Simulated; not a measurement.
input.yaml

```yaml
crystal:
  lattice:
    - [2.6361510041, 0.0, 0.0]
    - [0.0, 2.6361510041, 0.0]
    - [0.0, 0.0, 2.6361510041]
  atoms:
    - { symbol: Pd, position: [0.0, 0.0, 0.0] }
hamiltonian:
  xc: revpbe
  pseudopotentials:
    kind: paw
    paw:
      Pd: "pseudopotentials/Pd.paw"
basis:
  ecutwfc: 420
  fft_grid_basis: typed
kpoints:
  mp_grid: { grid: [19, 19, 19], shift: [0, 0, 0] }
magnetization:
  spin_polarized: false
scf:
  occupations: { method: fermi_dirac, width: 0.1 }
output:
  write_density: true
  write_potential: true
  elf: true
  volumetric_format: npy
```

and its output:

```
Engine: dft, aarch64-unknown-linux-gnu
Pseudopotentials: kind: paw
Pseudopotential: Pd, paw, valence charge 18, recommended cutoff 420 eV (normal) 
Functional definition: revPBE
  parameter kappa = 1.245
  parameter beta = 0.06672455060314922
  exchange = pbe_x(kappa = kappa, mu = beta*pi^2/3)
  correlation = pbe_c(beta = beta)
Crystal: 1 atoms, lattice volume = 18.319 Å³
Basis set: ecut = 420 eV, 365 PW (Γ)
Bands: 13, of which v1, the nominal top of the filled ones, is band 9 counted from 1 (8 counted from 0)
Symmetry: 48 space group operations
Space group: Pm-3m (ITA 221), of the structure as read, at distance tolerance 2.6e-5 Å
k-points: 220 of 6859
Non-local potential: Pd, projectors of the file, l = 0: 2, l = 1: 2, l = 2: 2, l = 3: 1
PAW form: soft (Blöchl's): semilocal exchange-correlation on the pseudo side does not see the compensation charge
PAW frozen core: Pd, regenerated for the run's functional, and the local potential with it (the file was generated under x = pbe(κ = 0.804, μ = 0.2195149727645171), c = pbe(β = 0.06672455060314922))
PAW one-centre angular grid: Pd, 590 points (default); XC on 64 Gauss nodes
Initial density: superposition of atomic densities (neutral atoms: chi_scale 0, normalization atom), corrected by the library's trained network
Initial wavefunctions: pseudopotential atomic-orbital guess
Functional: x = revpbe(κ = 1.245, μ = 0.2195149727645171), c = pbe(β = 0.06672455060314922)
SCF iter   1: F=—  HF=-6977.891186 eV  |F-HF|=—  |Δ(HF+E_count)|=         —  Δρ=8.78e-3  dr2=1.02e-2  ethr=1.77e-3  ⟨swp⟩=5.0  Hψ=16399  notcnv=0
SCF iter   2: F=—  HF=-6977.888900 eV  |F-HF|=—  |Δ(HF+E_count)|=   2.29e-3  Δρ=3.21e-3  dr2=6.78e-4  ethr=5.64e-5  ⟨swp⟩=1.0  Hψ=4620  notcnv=0
SCF iter   3: F=—  HF=-6977.888885 eV  |F-HF|=—  |Δ(HF+E_count)|=   1.59e-5  Δρ=9.54e-4  dr2=6.93e-5  ethr=3.77e-6  ⟨swp⟩=1.0  Hψ=2873  notcnv=0
SCF iter   4: F=—  HF=-6977.888897 eV  |F-HF|=—  |Δ(HF+E_count)|=   1.29e-5  Δρ=9.81e-5  dr2=1.14e-6  ethr=3.85e-7  ⟨swp⟩=2.4  Hψ=3893  notcnv=0
iter 5 did not close the SCF: its close was put off for the readings that it lacked (scf_convergence_deferred on its scf_iter line)
SCF iter   5: F=-6977.888898 eV  HF=-6977.888898 eV  |F-HF|=1.47e-10  |Δ(HF+E_count)|=   8.13e-7  Δρ=8.24e-6  dr2=5.83e-9  ethr=6.33e-9  ⟨swp⟩=2.3  Hψ=4507  notcnv=0
SCF iter   6: F=-6977.888898 eV  HF=-6977.888898 eV  |F-HF|=5.74e-10  |Δ(HF+E_count)|=   3.05e-9  Δρ=2.19e-6  dr2=7.95e-10  ethr=3.24e-11  ⟨swp⟩=1.0  Hψ=8729  notcnv=0
SCF 1 converged in 6 iterations: F = -6977.888898 eV  dr2 = 7.95e-10
SCF converged after 6 iterations
Free energy (F): -6977.888898 eV
Harris-Foulkes:  -6977.888898 eV  (|F-HF|=5.74e-10)
Internal energy: -6977.841322 eV  (E = F + TS)
E sigma→0 (E₀):  -6977.865110 eV
Entropy (-TS):   -0.047576 eV (-47.576 meV/atom)
Fermi energy:    15.002351 eV
--- Per-component energies (eV) ---
  E_band       = -216.884806
  E_kinetic    = 513.897300
  E_local      = -2140.257968  (includes V_loc(G=0)·N_el)
  E_nonlocal   = 217.297169
  E_hartree    = 866.386559
  E_xc         = -167.961819
  E_vxc        = -210.314265  (∫ρ·V_xc dr)
  E_paw        = -3756.386538  (= ΣΔE_a)
  E_vpaw       = -330.278721  (= ΣTr[D̂ρ^β])
  E_aug_tail   = 0.000176  (compensation charges beyond the density's cutoff)
  E_ewald      = -2510.738041
  E_core_change = -0.078162  (= ΣΔE_core)
  E_smearing   = -0.047576  (= −TS)
  E_closure    = -0.000000  (closes the sum)
  Σ components = -6977.888898   (vs F -6977.888898, Δ=0.00e0)
--- Band table (eV; the first three rows and the last of 220) ---
  k-point 0: bands = ["-68.8230", "-34.3808", "-34.3808", "-34.3808", "9.2639", "10.6968", "10.6968", "14.9618", "14.9618", "14.9618", "31.2079", "31.2079", "31.2079"]
  k-point 1: bands = ["-68.8221", "-34.3903", "-34.3800", "-34.3800", "9.3344", "10.7082", "10.7505", "14.9165", "14.9165", "14.9654", "30.5933", "31.3222", "31.3222"]
  k-point 2: bands = ["-68.8196", "-34.4177", "-34.3778", "-34.3778", "9.5342", "10.7415", "10.9183", "14.7878", "14.7878", "14.9759", "29.2324", "31.6568", "31.6568"]
  k-point 219: bands = ["-68.7274", "-34.6500", "-34.6498", "-34.6498", "11.3315", "11.3520", "11.3520", "16.0697", "16.0697", "25.5680", "26.0010", "26.0010", "26.1225"]
```

Timing: the run behind this took 3.4 s of wall time on 2 threads (processor not recorded). The program was a development build.
